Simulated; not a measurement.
**GdAg2: a relaxation**

Wanted: a converged relaxation for GdAg2, and a check of what comes out. The structure is shown as the input types it.

Method: DFT PBE, scalar-relativistic, plane waves, PAW; settings changed (as first typed).

3 further runs of the same task are left out: 1 that didn't finish, 2 set aside as unsound or not needed. Runs told in other sessions of the task aren't counted.

## 1. The structure to begin with

Symmetry: I4/mmm, No. 139, tetragonal system. Conventional cell: a = 3.781 Å, b = 3.781 Å, c = 9.255 Å, α = 90.00°, β = 90.00°, γ = 90.00°. Gd (site symmetry 4/mmm) is surrounded by 10 Ag at 3.08 to 3.10 Å. Ag (site symmetry 4mm) has 5 Ag at 3.05 to 3.11 Å and 5 Gd at 3.08 to 3.10 Å in its first shell of neighbours.

Structure file:

```cif
data_structure
_symmetry_space_group_name_H-M 'I4/mmm'
_symmetry_Int_Tables_number 139
_cell_length_a 3.7813
_cell_length_b 3.7813
_cell_length_c 9.2550
_cell_angle_alpha 90.000
_cell_angle_beta 90.000
_cell_angle_gamma 90.000
_cell_volume 132.33
loop_
_atom_site_label
_atom_site_type_symbol
_atom_site_symmetry_multiplicity
_atom_site_Wyckoff_symbol
_atom_site_fract_x
_atom_site_fract_y
_atom_site_fract_z
_atom_site_occupancy
Gd1 Gd 2 a 0.00000 0.00000 0.00000 1
Ag1 Ag 4 e 0.00000 0.00000 0.33530 1
```

## 2. Input and run

input.yaml

```yaml
crystal:
  lattice:
    - [-1.89066737, 1.89066737, 4.62748857]
    - [1.89066737, -1.89066737, 4.62748857]
    - [1.89066737, 1.89066737, -4.62748857]
  atoms:
    - { symbol: Gd, position: [0.0, 0.0, 0.0], spin: 7.67 }
    - { symbol: Ag, position: [0.3353, 0.3353, 0.0] }
    - { symbol: Ag, position: [0.6647, 0.6647, 0.0] }
basis:
  ecutwfc: 420
kpoints:
  mp_grid: { grid: [12, 12, 12] }
hamiltonian:
  xc: pbe
scf:
  occupations: { method: gaussian, width: 0.05 }
  lower_state_search: "off"
  max_iter: 100
output:
  forces: true
  eigenvalues: true
  stress: true
magnetization:
  spin_polarized: true
  initial_magnetization: 7
relax:
  adjacent_minimum: "off"
  f_tol: 0.005
  max_steps: 80
  cell: { stress_tol: 0.05 }
```

Run with:

```bash
dft run input.yaml --threads 8 --pin off --max-ram 14336MiB --backend cpu --events-out ev --progress --plain --runs-dir out
```

What happens when this is run?

The run converged and reported no error. Convergence says nothing about whether the input makes sense.

In the input, magnetization.initial_magnetization is 7. A typed moment is only a start; here the run ends at the energy of the run without it (within 1 meV an atom), so the result stands.

No remedy is needed.

Two timed runs behind this (inputs of 3 atoms) took 43 s of wall time each, on 8 threads of AMD EPYC 7R13 (Zen 3). For example: PBE cell relaxation, 43 s. The hosts were shared, so the times are rough. The program was a development build.
